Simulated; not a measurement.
Theory: DFT PBE, scalar-relativistic, plane waves, PAW, and for the lanthanide a 4f-in-core norm-conserving potential. Settings: cutoff 690 eV, Γ-centred meshes spaced at most about 0.3 Å⁻¹, and about 0.25 Å⁻¹ or finer for metals (2π included), Gaussian smearing. No spin polarisation.

Energies over the elements count from the elements' standard structures at the same level (F₂ as a molecule), with no fitted energy shifts.

All energies are static (0 K, no zero-point motion). The comparison covers the computed candidates alone.

A search for SmF gave 5 distinct relaxed structures. Coordination counts F atoms around Sm (those within 1.25 times the shortest such distance or 1.15 times the sum of covalent radii, 1.27 where that leaves under three). Cells relaxed within their symmetry can be saddle points.

Task: What is the best candidate for SmF?

Result: The one with space group P6/mmm (No. 191), reached from: random cell. It has a = 3.767 Å, c = 4.465 Å, 27.4 Å³/atom, no gap on the mesh. Sm is surrounded by 2 F at 2.23 Å; F is surrounded by 2 Sm at 2.23 Å. Its energy over the elements is −2.35 eV/atom. It lies below the elements, which doesn't yet make it stable against other compounds or structures. An observed structure of this formula, if there is one, may be missing.

```yaml
crystal:
  lattice:
    - [3.76671, 0.00000, 0.00000]
    - [-1.88336, 3.26207, 0.00000]
    - [0.00000, 0.00000, 4.46481]
  atoms:
    - { symbol: Sm, position: [0.00000, 0.00000, 0.50000] }
    - { symbol: F, position: [0.00000, 0.00000, 0.00000] }
```

Task: How much higher is the Cmmm structure with 21.2 Å³/atom and coordination Sm 4 (reached from: a relaxed cell, shaken at random and relaxed again)?

Result: 114 meV/atom. It has no gap on its mesh.

Task: How much higher is the P-6m2 structure with 19.0 Å³/atom and coordination Sm 6 (reached from: random cell)?

Result: 0.31 eV/atom. It has the tungsten carbide type. It has no gap on its mesh.

Some types were kept out of the candidates beforehand, so the set may lack a known form.

The lanthanide is trivalent by construction, without f bands, f moments or other valences. The reference runs of the other elements, and any phases without the lanthanide, used 420 eV, which shifts energies against them by under 10 meV/atom. The lanthanide's reference is the lowest of its hcp, dhcp and fcc cells.
